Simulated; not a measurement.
Zone-centre phonons of HgO at -3.9 GPa: input and output

Theory: DFT PBE, scalar-relativistic, plane waves, PAW.

Launched with:
```bash
dft run input.yaml --threads 1 --pin off --max-ram 1228MiB --backend cpu --events-out ev --progress --plain --runs-dir out
```

Input (bare energies are in eV):
```yaml
crystal:
  lattice:
    - [0.0, 2.6968, 2.6968]
    - [2.6968, 0.0, 2.6968]
    - [2.6968, 2.6968, 0.0]
  atoms:
    - { symbol: Hg, position: [0.0, 0.0, 0.0] }
    - { symbol: O, position: [0.25, 0.25, 0.25] }
basis:
  ecutwfc: 420
kpoints:
  mp_grid: { grid: [14, 14, 14] }
hamiltonian:
  xc: pbe
scf:
  occupations: { method: fermi_dirac, width: 0.15 }
output:
  eigenvalues: true
phonons:
  method: dfpt
  eigenvectors: true
```

The end of the output:
```
--- Phonons (Γ-DFPT): 2 representative perturbations + reference, on 244 of 2744 k-points (Σ response iterations 7) ---
  k mesh reduced under 8 symmetry operations, with k and −k counted as one. Each operation leaves every solved displacement unchanged or reverses it
  ASR residual: 1.339e-4 → 0.000e0 eV/Å²; symmetrization residual: 1.871e-6 eV/Å²
  ASR residual per site (eV/Å²): 3.24e-6 1.34e-4
  Γ frequencies (cm⁻¹): 0.00 0.00 0.00 136.68 136.68 136.68
  non-analytic LO–TO correction: not included (Born effective charges unavailable; polar crystals: no LO–TO splitting at Γ)
```

The cell is the ideal cubic zincblende prototype; this isn't the usual structure of the compound. Without a gap, frequencies and elastic constants depend on the k mesh and the smearing, soft modes and shear constants most. Spin–orbit coupling is left out, which matters for heavy elements. A semilocal functional can close a gap that the real compound has.

The bands only touch here, so at this level the crystal is a zero-gap semiconductor or semimetal, not an ordinary metal; spin–orbit coupling, left out, can open or move such a gap.

The PBE phonon run behind this took 93 s of wall time on one thread (processor not recorded). The program was a development build.
